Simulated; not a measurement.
# Rh (bcc type): a single-point run

The task is a single-point run on Rh (bcc type).

Program: an electronic-structure code. Level of theory: DFT, PBE, PAW with the program's default frozen-core files, scalar-relativistic. These are calculated values, not measurements.

## 1. The system as given

It takes space group Im-3m (No. 229, cubic). Conventional cell: a = 3.045 Å, b = 3.045 Å, c = 3.045 Å, α = 90.00°, β = 90.00°, γ = 90.00°. Rh (site symmetry m-3m) has 8 Rh at 2.64 Å as nearest neighbours.

Structure file:

```cif
data_structure
_symmetry_space_group_name_H-M 'Im-3m'
_symmetry_Int_Tables_number 229
_cell_length_a 3.0447
_cell_length_b 3.0447
_cell_length_c 3.0447
_cell_angle_alpha 90.000
_cell_angle_beta 90.000
_cell_angle_gamma 90.000
_cell_volume 28.22
loop_
_atom_site_label
_atom_site_type_symbol
_atom_site_symmetry_multiplicity
_atom_site_Wyckoff_symbol
_atom_site_fract_x
_atom_site_fract_y
_atom_site_fract_z
_atom_site_occupancy
Rh1 Rh 2 a 0.00000 0.00000 0.00000 1
```

## 2. Input and run

input.yaml

```yaml
crystal:
  lattice:
    - [-1.5223259294, 1.5223259294, 1.5223259294]
    - [1.5223259294, -1.5223259294, 1.5223259294]
    - [1.5223259294, 1.5223259294, -1.5223259294]
  atoms:
    - { symbol: Rh, position: [0.0, 0.0, 0.0] }
kpoints:
  mp_grid: { grid: [16, 15, 17] }
scf:
  occupations: { method: fermi_dirac, width: 0.05 }
  max_iter: 80
hamiltonian:
  xc: pbe
  pseudopotentials: { kind: paw }
output:
  forces: true
  stress: true
  eigenvalues: true
  efg: { contact_densities: true }
```

Launch:

```
> dft run input.yaml --threads 1 --pin off --max-ram 2048MiB --backend cpu --events-out ev --progress --plain --runs-dir out
```

Q: Will this input give a usable result? If not, why, and what should change?

The program finished normally, with warnings (gradients without spin orbit, symmetry narrowed by mesh). Its log warns: «crystal.symmetry: narrowed to the stabiliser of the k-point mesh — unitary ops 48 → 2; excluded 46 operations that carry a point of the 16×15×17 mesh (shift [0, 0 ...»

The suspect setting: kpoints.mp_grid.grid is [16, 15, 17]. Unequal divisions along equivalent axes break the crystal's symmetry in the sampling.

The test: set kpoints.mp_grid.grid to [16, 16, 16].

Time and hardware: of two timed runs behind this, the shorter needed 2.5 s of wall time and the longer 21 s, on one thread of Arm Neoverse V1. The hosts were shared with other jobs. The program was a development build.
